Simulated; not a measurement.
# CrTe: the cost of one run

Program: an electronic-structure code. Level of theory: DFT LDA+U (U_eff = 4 eV on Cr d), plane waves, PAW. These are calculated values, not measurements.

### Step 1. Starting point

It takes space group Pnma (No. 62, orthorhombic). The conventional cell has a = 5.830 Å, b = 3.710 Å, c = 6.270 Å, α = 90.00°, β = 90.00°, γ = 90.00°. Cr (site symmetry m) has 6 Te at 2.27 to 2.75 Å as nearest neighbours. Te (site symmetry m) is surrounded by 6 Cr at 2.27 to 2.75 Å.

As a file:

```xyz
8
Lattice="5.8300 0.0000 0.0000 0.0000 3.7100 0.0000 0.0000 0.0000 6.2700" Properties=species:S:1:pos:R:3 pbc="T T T"
Cr    5.8183    2.7825    1.1850
Cr    0.0117    0.9275    5.0850
Cr    2.9267    0.9275    4.3200
Cr    2.9033    2.7825    1.9500
Te    4.4833    2.7825    3.5864
Te    1.3467    0.9275    2.6836
Te    4.2617    0.9275    0.4514
Te    1.5683    2.7825    5.8186
```

Magnetic order typed: ferromagnetic.

An earlier series on this cell reached its lowest free state from «random orbitals: single harmonics, first filling», perhaps among other starts.

### Step 2. Random orbitals: single harmonics, second filling

input.yaml

```yaml
crystal:
  lattice:
    - [5.82999984, 0.0, 0.0]
    - [0.0, 3.7099999, 0.0]
    - [0.0, 0.0, 6.26999983]
  atoms:
    - { symbol: Cr, position: [0.998, 0.75, 0.189], spin: 0.3 }
    - { symbol: Cr, position: [0.002, 0.25, 0.811], spin: 0.3 }
    - { symbol: Cr, position: [0.502, 0.25, 0.689], spin: 0.3 }
    - { symbol: Cr, position: [0.498, 0.75, 0.311], spin: 0.3 }
    - { symbol: Te, position: [0.769, 0.75, 0.572] }
    - { symbol: Te, position: [0.231, 0.25, 0.428] }
    - { symbol: Te, position: [0.731, 0.25, 0.072] }
    - { symbol: Te, position: [0.269, 0.75, 0.928] }
basis:
  ecutwfc: 420
  ecutrho_ratio: 4
kpoints:
  mp_grid: { grid: [3, 5, 3] }
hamiltonian:
  xc: lda
  hubbard:
    sites:
      - { site: 0, l: d, u_eff: 4.0, starting_ns: [{ spin: up, occupation_matrix: s0up }, { spin: down, occupation_matrix: s0down }] }
      - { site: 1, l: d, u_eff: 4.0, starting_ns: [{ spin: up, occupation_matrix: s1up }, { spin: down, occupation_matrix: s1down }] }
      - { site: 2, l: d, u_eff: 4.0, starting_ns: [{ spin: up, occupation_matrix: s2up }, { spin: down, occupation_matrix: s2down }] }
      - { site: 3, l: d, u_eff: 4.0, starting_ns: [{ spin: up, occupation_matrix: s3up }, { spin: down, occupation_matrix: s3down }] }
    occupation_matrices:
      s0up:
        matrix:
          - [0.02, 0.0, 0.0, 0.0, 0.0]
          - [0.0, 0.97, 0.0, 0.0, 0.0]
          - [0.0, 0.0, 0.02, 0.0, 0.0]
          - [0.0, 0.0, 0.0, 0.02, 0.0]
          - [0.0, 0.0, 0.0, 0.0, 0.97]
      s0down:
        matrix:
          - [0.02, 0.0, 0.0, 0.0, 0.0]
          - [0.0, 0.97, 0.0, 0.0, 0.0]
          - [0.0, 0.0, 0.02, 0.0, 0.0]
          - [0.0, 0.0, 0.0, 0.97, 0.0]
          - [0.0, 0.0, 0.0, 0.0, 0.02]
      s1up:
        matrix:
          - [0.02, 0.0, 0.0, 0.0, 0.0]
          - [0.0, 0.97, 0.0, 0.0, 0.0]
          - [0.0, 0.0, 0.02, 0.0, 0.0]
          - [0.0, 0.0, 0.0, 0.02, 0.0]
          - [0.0, 0.0, 0.0, 0.0, 0.97]
      s1down:
        matrix:
          - [0.02, 0.0, 0.0, 0.0, 0.0]
          - [0.0, 0.97, 0.0, 0.0, 0.0]
          - [0.0, 0.0, 0.02, 0.0, 0.0]
          - [0.0, 0.0, 0.0, 0.97, 0.0]
          - [0.0, 0.0, 0.0, 0.0, 0.02]
      s2up:
        matrix:
          - [0.02, 0.0, 0.0, 0.0, 0.0]
          - [0.0, 0.97, 0.0, 0.0, 0.0]
          - [0.0, 0.0, 0.02, 0.0, 0.0]
          - [0.0, 0.0, 0.0, 0.02, 0.0]
          - [0.0, 0.0, 0.0, 0.0, 0.97]
      s2down:
        matrix:
          - [0.02, 0.0, 0.0, 0.0, 0.0]
          - [0.0, 0.97, 0.0, 0.0, 0.0]
          - [0.0, 0.0, 0.02, 0.0, 0.0]
          - [0.0, 0.0, 0.0, 0.97, 0.0]
          - [0.0, 0.0, 0.0, 0.0, 0.02]
      s3up:
        matrix:
          - [0.02, 0.0, 0.0, 0.0, 0.0]
          - [0.0, 0.97, 0.0, 0.0, 0.0]
          - [0.0, 0.0, 0.02, 0.0, 0.0]
          - [0.0, 0.0, 0.0, 0.02, 0.0]
          - [0.0, 0.0, 0.0, 0.0, 0.97]
      s3down:
        matrix:
          - [0.02, 0.0, 0.0, 0.0, 0.0]
          - [0.0, 0.97, 0.0, 0.0, 0.0]
          - [0.0, 0.0, 0.02, 0.0, 0.0]
          - [0.0, 0.0, 0.0, 0.97, 0.0]
          - [0.0, 0.0, 0.0, 0.0, 0.02]
    ns_hold: until_converged
scf:
  occupations: { method: gaussian, width: 0.05 }
  lower_state_search: "off"
  max_iter: 150
output:
  forces: true
  stress: true
  eigenvalues: true
  populations: true
  hubbard:
    sites:
      - { site: 0, l: d }
      - { site: 1, l: d }
      - { site: 2, l: d }
      - { site: 3, l: d }
magnetization:
  spin_polarized: true
```

The typed matrices put 0.97 on the chosen orbitals and 0.02 on the others, and are held until the SCF converges, then released.

The run is started by

```
$ dft run input.yaml --threads 4 --pin off --max-ram 6144MiB --backend cpu --events-out ev --progress --plain --runs-dir out
```

Q: Estimate wall time and peak memory on 4 threads of Arm Neoverse V2, shared host.

About 24 s, with a peak of 0.69 GiB.
